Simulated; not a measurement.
Input

```yaml
crystal:
  lattice:
    - [14.0, 0.0, 0.0]
    - [0.0, 14.4, 0.0]
    - [0.0, 0.0, 14.8]
  atoms:
    - { symbol: Cm, position: [0.5, 0.5, 0.5], spin: 6.0 }
  symmetry: { detect: false, time_reversal: true }
hamiltonian:
  xc: rpbe
  pseudopotentials:
    kind: paw
    paw:
      Cm: "pseudopotentials/Cm.paw"
basis:
  ecutwfc: 420
  fft_grid_basis: typed
kpoints:
  mp_grid: { grid: [1, 1, 1], shift: [0, 0, 0] }
magnetization:
  spin_polarized: true
scf:
  occupations: { method: fermi_dirac, width: 0.01 }
output:
  write_density: true
  write_potential: true
  elf: true
  volumetric_format: npy
```

Terminal output

```
Warning: where an SCF of this run starts from atoms to list the orders of its open shells, Cm (site 0, from 0) starts with 6.90 μB on its 5f shell, in the place of the 6.00 μB that the deck gives it: an open f shell starts with all that it can hold by Hund's first rule. To start from spheres of the given moment, type scf.initial_density.shell_occupations: []
Engine: dft, aarch64-unknown-linux-gnu
Pseudopotentials: kind: paw
Pseudopotential: Cm, paw, valence charge 18, recommended cutoff 420 eV (normal) 
Functional definition: RPBE
  parameter kappa = 0.804
  parameter beta = 0.06672455060314922
  exchange = rpbe_x(kappa = kappa, mu = beta*pi^2/3)
  correlation = pbe_c(beta = beta)
Crystal: 1 atoms, lattice volume = 2983.680 Å³
Basis set: ecut = 420 eV, 58327 PW (Γ)
Bands: 16, of which v1, the nominal top of the filled ones, is band 9 counted from 1 (8 counted from 0)
Symmetry: 1 space group operations
k-points: 1
Non-local potential: Cm, projectors of the file, l = 0: 3, l = 1: 2, l = 2: 2, l = 3: 3
PAW form: soft (Blöchl's): semilocal exchange-correlation on the pseudo side does not see the compensation charge
PAW frozen core: Cm, regenerated for the run's functional, and the local potential with it (the file was generated under x = pbe(κ = 0.804, μ = 0.2195149727645171), c = pbe(β = 0.06672455060314922))
PAW one-centre angular grid: Cm, 590 points (default); XC on 64 Gauss nodes
Initial density: superposition of atomic densities (neutral atoms: chi_scale 0, normalization atom)
Starting moments: Σ|m| = 6 μB on 1 of 1 site
Initial wavefunctions: pseudopotential atomic-orbital guess
Functional: x = rpbe, c = pbe(β = 0.06672455060314922)
iter 1 solved again at ethr=2.18e-3 eV; its pass at ethr=3.10e-3 eV (dr2=3.92e-1 eV) is discarded
SCF iter   1: F=—  HF=-16212.082134 eV  |F-HF|=—  |Δ(HF+E_count)|=         —  Δρ=2.11e-3 (↑2.11e-3 ↓1.78e-3)  dr2=3.95e-1  dr2_m=1.77e-2  M=7.408 μB ∫|m|=7.408 μB  β_m=0.30  ethr=2.18e-3  ⟨swp⟩=1.0  Hψ=404  notcnv=0
Mixer restart at iter 1: flushing history
automatic band count: the SCF goes on with 20 bands, as 16 were too few: the levels above may hold too much charge
spin=Collinear: Resta preconditioning applied to the charge; magnetization (m = ρ↑ − ρ↓) channel mixes plain (no charge-response kernel on spin).
SCF iter   2: F=—  HF=-16212.228827 eV  |F-HF|=—  |Δ(HF+E_count)|=   1.47e-1  Δρ=1.19e-3 (↑6.16e-4 ↓1.19e-3)  dr2=5.79e-2  dr2_m=1.07e-2  M=7.384 μB ∫|m|=7.385 μB  β_m=0.39  ethr=2.18e-3  ⟨swp⟩=3.5  Hψ=83  notcnv=0
SCF iter   3: F=—  HF=-16212.391023 eV  |F-HF|=—  |Δ(HF+E_count)|=   1.62e-1  Δρ=1.02e-3 (↑5.00e-4 ↓1.02e-3)  dr2=1.52e-2  dr2_m=1.32e-2  M=7.279 μB ∫|m|=7.280 μB  β_m=0.70  ethr=3.22e-4  ⟨swp⟩=3.5  Hψ=94  notcnv=0
...
SCF 1 converged in 20 iterations: F = -16212.991046 eV  dr2 = 9.69e-9
iteration 20: the least curvature of the free energy that was read at this close is 0.000 (0.040 in the run's own bands): near zero (its residual is 0.007), and the free energy falls along no way that was tried (none was if the reading's last walks met no value under 0.05)
WARN: The output density's exchange-correlation potential varies sharply where the density is thin. Do not read a vacuum level from v_tot or v_xc, or from such a field of the output density. On a cell that repeats whose density bears no net charge and no dipole along the vacuum's axis use v_es (v_loc + v_h of the components); under efield.dipole_correction with no amplitude use v_es + v_field, which holds any external_charges[].barrier, or the levels of the report's work_function block, which leave it out; under a non-zero efield.amplitude the vacuum is tilted and has no level; on a cell that repeats and bears such a dipole with no correction it is tilted too, and efield.dipole_correction with no amplitude gives each side of its ramp a level where efield: is served; in a cell that repeats whose density bears a net charge (total_charge, or a fill off its count) it is curved and has none; of a slab under crystal.periodic whose density bears no net charge use v_es, which has a level on each side, short of where the two are joined; of another it falls or rises all the way out and has none; of a slab beside external_charges read slab_vacuum_level instead, which it has where they leave it neutral. The grid or the basis barely resolves most such structure, and the values can differ between equally converged runs; as a rule a tighter scf.convergence.dr2_threshold does not remove it. Where the density itself ripples (under the LDA too) a higher basis.ecutwfc lessens it. The files hold the spikes' plane waves up to the density's cutoff. Files: v_tot_of_output_density and the like, and their columns of v_z.tsv (output.write_potential); v_xc_of_output_density and the like, and their columns of v_comp_z.tsv (output.write_potential_components). Measured: with its Gaussian average of σ = 0.25 Å subtracted twice, the exchange-correlation potential is over 0.1 eV at 15524 of the grid points where the equally averaged density (valence and model cores) is under 1e-3 e/Å³, and 3.94 eV at the most among them, at an averaged density of 2.4e-6 e/Å³. The input density's (outcome.potential() and, of a run that writes arrays, v_tot and v_xc) is over 0.1 eV, so measured, at 15638 points of its own thin density, 3.99 eV at the most. See output.write_potential in the manual, Limitations
SCF converged after 20 iterations
Magnetization: 6.0005 μB (12.0002 up, 5.9998 down)
Absolute magnetization: 6.0745 μB (∫|ρ↑−ρ↓|, with the PAW one-centre terms)
Spin contamination: 0.0103 ħ² per cell (⟨S²⟩ above its minimum at these occupations)
Per-site moments (μB) at R_I (Å): [(6.000787616323042, 5.775)]
Free energy (F): -16212.991046 eV
Harris-Foulkes:  -16212.991046 eV  (|F-HF|=1.90e-9)
Internal energy: -16212.991000 eV  (E = F + TS)
E sigma→0 (E₀):  -16212.991023 eV
Entropy (-TS):   -0.000046 eV (-0.046 meV/atom)
Fermi energy:    -1.194370 eV
--- Per-component energies (eV) ---
  E_band       = -276.853131
  E_kinetic    = 345.876856
  E_local      = -4859.796537  (includes V_loc(G=0)·N_el)
  E_nonlocal   = 824.640076
  E_hartree    = 2053.314643
  E_xc         = -163.932275
  E_vxc        = -175.576065  (∫ρ·V_xc dr)
  E_paw        = -13953.716463  (= ΣΔE_a)
  E_vpaw       = -518.620844  (= ΣTr[D̂ρ^β])
  E_aug_tail   = 0.000001  (compensation charges beyond the density's cutoff)
  E_ewald      = -459.388518
  E_core_change = 0.011215  (= ΣΔE_core)
  E_smearing   = -0.000046  (= −TS)
  E_closure    = -0.000000  (closes the sum)
  Σ components = -16212.991046   (vs F -16212.991046, Δ=0.00e0)
--- Band table (eV) ---
  k-point 0 ↑: bands = ["-53.3669", "-23.9624", "-23.9624", "-23.9624", "-4.2168", "-4.2168", "-4.2168", "-4.1328", "-4.1328", "-4.1328", "-3.7339", "-3.4129", "-1.1043", "-1.1035", "-0.9732", "-0.9730", "-0.9729", "-0.7380", "-0.7340", "-0.7291"]
  k-point 0 ↓: bands = ["-50.0400", "-21.5622", "-21.5621", "-21.5621", "-3.3995", "-1.2779", "-0.8472", "-0.8471", "-0.8470", "-0.6715", "-0.6665", "-0.6603", "-0.5209", "-0.5209", "-0.5209", "-0.4990", "-0.4983", "-0.4978", "-0.4191", "-0.4159"]
```

Command:

```sh
dft run input.yaml --threads 4 --pin off --max-ram 8192MiB --backend cpu --events-out ev --progress --plain --runs-dir out
```

On 4 threads of Arm Neoverse V1 (shared host) this took about 17 s of wall time and 62 s of CPU time, with 1.7 GiB at the peak.

With an open f shell the SCF can settle in more than one state.
